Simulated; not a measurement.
A 10-atom cell of La₃LuO₆ built on A-La2O3 (relaxed group Pm) at its r2SCAN geometry, run in a PAW code at 3 levels of theory. These are computed values for a spin-unpolarised cell that may be hypothetical; none is a measurement.

The r2SCAN input:
```yaml
crystal:
  lattice:
    - [6.0549236974, 0.0, 0.0804688822]
    - [0.0, 3.9150337325, 0.0]
    - [0.0893520092, 0.0, 6.588170395]
  atoms:
    - { symbol: La, position: [0.7566227921, 0.5, 0.3370257388] }
    - { symbol: La, position: [0.2475820519, 0.0, 0.1711184654] }
    - { symbol: O, position: [0.340962577, 0.5, 0.3562211545] }
    - { symbol: O, position: [0.6409425861, 0.0, 0.1643604415] }
    - { symbol: O, position: [0.0176008738, 0.5, -0.017356416] }
    - { symbol: La, position: [0.7720043748, 0.0, 0.8232528712] }
    - { symbol: Lu, position: [0.274077317, 0.5, 0.6818340446] }
    - { symbol: O, position: [0.3402941634, 0.0, 0.8131217564] }
    - { symbol: O, position: [0.6330578595, 0.5, 0.6765473927] }
    - { symbol: O, position: [-0.0231445955, 0.0, 0.4938745309] }
kpoints:
  mp_grid: { grid: [4, 6, 4] }
  band_path:
    path:
      - [0.0, 0.0, 0.0]
      - [0.0, -0.5, 0.0]
      - [0.0, -0.5, -0.5]
      - [0.0, 0.0, -0.5]
      - [-0.5, 0.0, -0.5]
      - [-0.5, -0.5, -0.5]
      - [-0.5, -0.5, 0.0]
      - [-0.5, 0.0, 0.0]
      - [-0.5, 0.354167, -0.5]
    npoints: 1
hamiltonian:
  xc: r2scan
scf:
  occupations: { method: fixed }
  n_extra_bands: 6
output:
  forces: true
  stress: true
  eigenvalues: true
```

Main results, then, where recorded, the levels near the gap in eV from the Fermi energy (columns number the bands from 0), one row a point of the path (Γ, Z, D, B, A, E, C₂, Y₂, A–E (0.71)):
```
Crystal: 10 atoms, lattice volume = 156.146 Å³
Symmetry: 2 space group operations
Space group: Pm (ITA 6)
```
```
Basis set: ecut = 500 eV, 3933 PW (Γ)
Bands: 53, of which v1, the nominal top of the filled ones, is band 47 counted from 1 (46 counted from 0)
k-points: 40 of 96 (time reversal used)
Free energy (F): -36970.423015 eV
Fermi energy:    10.090567 eV
--- Forces (eV/Å), atoms counted from 1 ---
  atom   1  La    -0.00106      0.00000    -0.00215
  atom   2  La      0.00032      0.00000    -0.00363
  atom   3  O       0.00003      0.00000      0.00037
  atom   4  O       0.00058      0.00000      0.00163
  atom   5  O     -0.00046      0.00000    -0.00021
  atom   6  La    -0.00004      0.00000      0.00183
  atom   7  Lu      0.00080      0.00000      0.00431
  atom   8  O     -0.00064      0.00000    -0.00126
  atom   9  O     -0.00010      0.00000    -0.00077
  atom  10  O       0.00070      0.00000    -0.00014
--- Stress (GPa, compression-positive) ---
        0.009749       0.000000      -0.000588
        0.000000       0.011246       0.000000
       -0.000589       0.000000       0.014528
  P = ⅓ Tr σ = 0.0118 GPa (0.118 kbar)
```
```tsv
band_42	band_43	band_44	band_45	band_46	band_47	band_48	band_49
-0.564	-0.498	-0.411	-0.386	-0.129	4.288	4.884	5.084
-0.766	-0.761	-0.553	-0.442	-0.297	4.203	4.604	5.159
-0.560	-0.481	-0.446	-0.418	-0.299	4.194	4.557	5.265
-0.789	-0.640	-0.371	-0.296	-0.240	4.535	4.748	5.262
-0.626	-0.545	-0.420	-0.267	-0.119	4.891	4.987	5.299
-0.716	-0.636	-0.337	-0.236	-0.001	4.867	4.964	5.064
-0.651	-0.555	-0.384	-0.259	-0.062	4.614	4.933	5.150
-0.652	-0.603	-0.419	-0.359	-0.179	4.952	4.979	5.233
-0.527	-0.471	-0.386	-0.284	0.000	4.861	5.032	5.060
```

r2SCAN gives an indirect gap of 4.19 eV, from A–E (0.71 of the way from A) to D; the least direct gap is 4.42 eV at Γ–Z (0.67 of the way from Γ). The lowest empty level at Z lies only 9 meV higher, so the place of the conduction bottom isn't settled.

Q: In the first input these blocks are replaced (the band path and keys that only write files left aside):
```yaml
kpoints:
  mp_grid: { grid: [4, 4, 2] }
hamiltonian:
  xc: hse06
```
What comes out?

A:
```
Basis set: ecut = 420 eV, 3031 PW (Γ)
Bands: 53, of which v1, the nominal top of the filled ones, is band 47 counted from 1 (46 counted from 0)
k-points: 18 of 32 (time reversal used)
Exchange kernel: α = 0.2500, screened, ω = 0.2079 Å⁻¹, Wigner–Seitz truncation, v(0) = 1027.7439 eV·Å³, q-mesh 4×4×2
hybrid outer 1: dexx = +7.490e-2 eV, tail = 6.38e-4 eV
hybrid outer 2: dexx = +8.935e-6 eV, tail = 1.93e-7 eV, Δε = 6.51e-3 eV, ΔF = 1.40e-2 eV/Å
hybrid outer 3: dexx = +2.657e-9 eV, tail = 3.32e-9 eV, Δε = 1.78e-4 eV, ΔF = 2.26e-4 eV/Å
Free energy (F): -36918.773677 eV
Fermi energy:    9.389358 eV
--- Forces (eV/Å), atoms counted from 1 ---
  atom   1  La    -0.16175      0.00000      0.04607
  atom   2  La      0.16669      0.00000      0.02529
  atom   3  O       0.02244      0.00000    -0.15589
  atom   4  O       0.01076      0.00000    -0.01373
  atom   5  O     -0.03271      0.00000      0.05557
  atom   6  La    -0.14839      0.00000    -0.04164
  atom   7  Lu      0.00383      0.00000      0.01019
  atom   8  O       0.04072      0.00000      0.13558
  atom   9  O       0.16873      0.00000    -0.01393
  atom  10  O     -0.07037      0.00000    -0.04748
--- Stress (GPa, compression-positive) ---
       -0.233688       0.000000       0.028145
        0.000000      -0.848584       0.000000
        0.028146       0.000000      -0.837745
  P = ⅓ Tr σ = -0.6400 GPa (-6.400 kbar)
```
```tsv
band_42	band_43	band_44	band_45	band_46	band_47	band_48	band_49
-0.592	-0.491	-0.459	-0.409	-0.129	5.355	5.991	6.234
-0.814	-0.809	-0.579	-0.542	-0.346	5.302	5.754	6.493
-0.615	-0.562	-0.523	-0.476	-0.332	5.242	5.666	6.914
-0.878	-0.633	-0.414	-0.342	-0.270	5.669	5.861	6.615
-0.643	-0.570	-0.454	-0.287	-0.123	6.195	6.334	6.772
-0.774	-0.676	-0.326	-0.315	0.000	6.120	6.246	6.401
-0.680	-0.665	-0.429	-0.251	-0.078	5.823	6.250	6.548
-0.720	-0.635	-0.440	-0.384	-0.201	6.260	6.374	6.635
-0.604	-0.536	-0.403	-0.306	0.010	6.130	6.321	6.386
```
The HSE06 gap is indirect, 5.23 eV (A–E (0.71 of the way from A) to D), below the direct gap of 5.48 eV at Γ. With the atoms held, the mean pressure is -0.6 GPa (compression positive). (The program warns that its thresholds are loose for a hybrid's stress.)

Q: In the first input these blocks are replaced (the band path and keys that only write files left aside):
```yaml
kpoints:
  mp_grid: { grid: [4, 4, 2] }
hamiltonian:
  xc: pbe0
```
What comes out?

A:
```
Basis set: ecut = 420 eV, 3031 PW (Γ)
Bands: 53, of which v1, the nominal top of the filled ones, is band 47 counted from 1 (46 counted from 0)
k-points: 18 of 32 (time reversal used)
Exchange kernel: α = 0.2500, full range, Wigner–Seitz truncation, v(0) = 9701.2760 eV·Å³, q-mesh 4×4×2
hybrid outer 1: dexx = +1.033e-1 eV, tail = 6.53e-4 eV
hybrid outer 2: dexx = +8.057e-6 eV, tail = 3.59e-7 eV, Δε = 7.10e-3 eV, ΔF = 1.38e-2 eV/Å
hybrid outer 3: dexx = +4.502e-9 eV, tail = 4.33e-9 eV, Δε = 1.20e-4 eV, ΔF = 2.90e-4 eV/Å
Free energy (F): -36913.804721 eV
Fermi energy:    8.999623 eV
--- Forces (eV/Å), atoms counted from 1 ---
  atom   1  La    -0.15014      0.00000      0.04170
  atom   2  La      0.15378      0.00000      0.02539
  atom   3  O       0.02066      0.00000    -0.15396
  atom   4  O       0.01314      0.00000    -0.01361
  atom   5  O     -0.03299      0.00000      0.05693
  atom   6  La    -0.13979      0.00000    -0.03687
  atom   7  Lu    -0.00814      0.00000      0.00746
  atom   8  O       0.03925      0.00000      0.13290
  atom   9  O       0.16705      0.00000    -0.01223
  atom  10  O     -0.06289      0.00000    -0.04767
--- Stress (GPa, compression-positive) ---
       -0.173889       0.000000       0.017916
        0.000000      -0.741936       0.000000
        0.017916       0.000000      -0.731828
  P = ⅓ Tr σ = -0.5492 GPa (-5.492 kbar)
```
```tsv
band_42	band_43	band_44	band_45	band_46	band_47	band_48	band_49
-0.593	-0.489	-0.459	-0.409	-0.124	6.101	6.721	6.997
-0.820	-0.813	-0.583	-0.543	-0.347	6.050	6.507	7.259
-0.615	-0.561	-0.523	-0.477	-0.330	5.994	6.423	7.678
-0.883	-0.634	-0.414	-0.342	-0.271	6.422	6.613	7.385
-0.645	-0.571	-0.455	-0.287	-0.122	6.957	7.094	7.531
-0.776	-0.679	-0.327	-0.314	0.000	6.881	7.011	7.159
-0.685	-0.668	-0.429	-0.251	-0.078	6.575	7.010	7.314
-0.726	-0.636	-0.438	-0.383	-0.202	7.023	7.132	7.405
-0.605	-0.537	-0.404	-0.307	0.010	6.892	7.079	7.149
```
PBE0 gives an indirect gap of 5.98 eV, from A–E (0.71 of the way from A) to D; the least direct gap is 6.23 eV at Γ. The mean pressure at these positions is -0.5 GPa, compression counted positive. The stress of a hybrid is loosely converged here.

Small level splittings and stresses of the hybrids carry the error of their coarser meshes.

Totals of different functionals can't be compared.

Spin-orbit coupling is left out.

Wall times with 10 atoms in the input: r2SCAN single point, 36 s on 2 threads; PBE band structure, 37 s on 2 threads; PBE0 single point, 68 s on one NVIDIA H100 GPU, with 2 threads; HSE06 single point, 81 s on one NVIDIA H100 GPU, with 2 threads; r2SCAN relaxation, 4.9 min on 2 threads; PBE relaxation, 6.8 min on 2 threads. They ran on 2 threads of AMD EPYC 7R13 (Zen 3), plus one NVIDIA H100 GPU for 2 of the runs. Launch command of the longest: `dft run input.yaml --threads 2 --pin off --max-ram 29491MiB --backend cpu --events-out ev --progress --plain --runs-dir out`. Each time covers all that its run computed. The hosts were shared, so the times are rough. The program was a development build.
